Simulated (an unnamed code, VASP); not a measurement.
# ZnSe: VASP beside the unnamed code

Contents of POSCAR:

```
ZnSe
1.0
    0.0466832791      2.8663063624      2.8663063624
    2.8663063624      0.0466832791      2.8663063624
    2.8663063624      2.8663063624      0.0466832791
Zn Se
1 1
Direct
    0.0013104445      0.0013104445      0.0013104445
    0.2486895555      0.2486895555      0.2486895555
```

INCAR.step1

```
SYSTEM = ZnSe
PREC = Accurate
ENCUT = 520
ISMEAR = 0
SIGMA = 0.01
LREAL = .False.
LASPH = .True.
NELM = 100
NBANDS = 16
GGA = PE
ALGO = Normal
EDIFF = 1E-4
LWAVE = .True.
LCHARG = .False.
```

File INCAR.step2:

```
SYSTEM = ZnSe
PREC = Accurate
ENCUT = 520
EDIFF = 1E-7
ISMEAR = 0
SIGMA = 0.01
LREAL = .False.
LASPH = .True.
NELM = 100
ALGO = Normal
ISIF = 2
LWAVE = .False.
LCHARG = .False.
METAGGA = R2SCAN
LMIXTAU = .True.
NBANDS = 16
ISTART = 1
```

Contents of KPOINTS:

```
Automatic mesh
0
Gamma
  9 9 9
  0 0 0
```

Input for the unnamed code:

```yaml
crystal:
  lattice:
    - [0.0466832791, 2.8663063624, 2.8663063624]
    - [2.8663063624, 0.0466832791, 2.8663063624]
    - [2.8663063624, 2.8663063624, 0.0466832791]
  atoms:
    - { symbol: Zn, position: [0.0013104445, 0.0013104445, 0.0013104445] }
    - { symbol: Se, position: [0.2486895555, 0.2486895555, 0.2486895555] }
basis:
  ecutwfc: 500
kpoints:
  mp_grid: { grid: [9, 9, 9] }
  band_path:
    path:
      - [0.0, 0.0, 0.0]
      - [0.0, 0.0, 0.0]
      - [0.0, 0.0, 0.0]
      - [0.0, 0.0, 0.0]
      - [0.0, 0.0, 0.0]
      - [0.0, 0.0, 0.0]
      - [0.0, 0.0, 0.0]
      - [0.0, 0.0, 0.0]
      - [0.0, 0.0, 0.0]
      - [0.0, 0.0, 0.0]
      - [0.0, 0.0, 0.0]
      - [0.0, 0.0, 0.0]
      - [0.0, 0.0, 0.0]
      - [0.0, 0.0, 0.0]
      - [0.0, 0.0, 0.0]
      - [0.0, 0.0, 0.0]
      - [0.0, 0.0, 0.0]
      - [0.0, 0.0, 0.0]
      - [0.0, 0.0, 0.0]
      - [0.0, 0.0, 0.0]
      - [0.0, 0.0, 0.0]
      - [0.0, 0.0, 0.0]
      - [0.0, 0.0, 0.0]
      - [0.0, 0.0, 0.0]
      - [0.0, 0.0, 0.0]
      - [0.0, 0.0, 0.0]
      - [0.3, 0.3, 0.0]
      - [0.3166666667, 0.3166666667, 0.0]
      - [0.3333333333, 0.3333333333, 0.0]
      - [0.35, 0.35, 0.0]
      - [0.3666666667, 0.3666666667, 0.0]
      - [0.3833333333, 0.3833333333, 0.0]
      - [0.4, 0.4, 0.0]
      - [0.4166666667, 0.4166666667, 0.0]
      - [0.4333333333, 0.4333333333, 0.0]
      - [0.45, 0.45, 0.0]
      - [0.4666666667, 0.4666666667, 0.0]
      - [0.4833333333, 0.4833333333, 0.0]
      - [0.5, 0.5, 0.0]
      - [0.0, 0.3, 0.3]
      - [0.0, 0.3166666667, 0.3166666667]
      - [0.0, 0.3333333333, 0.3333333333]
      - [0.0, 0.35, 0.35]
      - [0.0, 0.3666666667, 0.3666666667]
      - [0.0, 0.3833333333, 0.3833333333]
      - [0.0, 0.4, 0.4]
      - [0.0, 0.4166666667, 0.4166666667]
      - [0.0, 0.4333333333, 0.4333333333]
      - [0.0, 0.45, 0.45]
      - [0.0, 0.4666666667, 0.4666666667]
      - [0.0, 0.4833333333, 0.4833333333]
      - [0.0, 0.5, 0.5]
      - [0.5, 0.5, 0.5]
      - [0.5, 0.5, 0.5]
      - [0.5, 0.5, 0.5]
      - [0.5, 0.5, 0.5]
      - [0.5, 0.5, 0.5]
      - [0.5, 0.5, 0.5]
      - [0.5, 0.5, 0.5]
      - [0.5, 0.5, 0.5]
      - [0.5, 0.5, 0.5]
      - [0.5, 0.5, 0.5]
      - [0.5, 0.5, 0.5]
      - [0.5, 0.5, 0.5]
      - [0.5, 0.5, 0.5]
      - [0.0, 0.0, 0.5]
      - [0.0, 0.0, 0.5]
      - [0.0, 0.0, 0.5]
      - [0.0, 0.0, 0.5]
      - [0.0, 0.0, 0.5]
      - [0.0, 0.0, 0.5]
      - [0.0, 0.0, 0.5]
      - [0.0, 0.0, 0.5]
      - [0.0, 0.0, 0.5]
      - [0.0, 0.0, 0.5]
      - [0.0, 0.0, 0.5]
      - [0.0, 0.0, 0.5]
      - [0.0, 0.0, 0.5]
    npoints: 1
hamiltonian:
  xc: r2scan
scf:
  occupations: { method: fixed }
  n_extra_bands: 5
output:
  eigenvalues: true
```

Alike in both runs: task single point; functional r2SCAN; k mesh 9 × 9 × 9; no spin polarisation.

|  | VASP | unnamed code |
| --- | --- | --- |
| version | VASP 6.6.1 | unnamed code |
| potentials or method | VASP PAW PBE potentials, release 64 (Zn, Se) | scalar-relativistic, plane waves, PAW |
| plane-wave cutoff (eV) | 520 | 500 |
| occupations | gaussian, width 0.01 eV | fixed |
| valence electrons in the cell | 18 | 28 |

|  | VASP | unnamed code | unnamed code less VASP |
| --- | --- | --- | --- |
| gap on the k mesh at the Fermi level (eV) | 1.77 | 1.76 | -0.003 |
| least direct gap on the mesh (eV) | 1.77 | 1.76 | -0.003 |

The two sets of potentials don't hold the same shells in valence.

Caveats: the PAW data sets were made with another functional, which shifts forces and pressure a little (VASP). r2SCAN opens gaps a little over a GGA but as a rule still falls short of measured ones.

Time and hardware:

- unnamed code: 3.8 s of wall time on 4 threads of an Intel Xeon Platinum 8488C (Sapphire Rapids), started by `dft run input.yaml --threads 4 --pin off --max-ram 8192MiB --backend cpu --events-out ev --progress --plain --runs-dir out`.

Each time is that of a single run on a host shared with other jobs, which can slow it. A time includes anything else that the run computed. The unnamed code was a development build. These times show the scale of the cost.
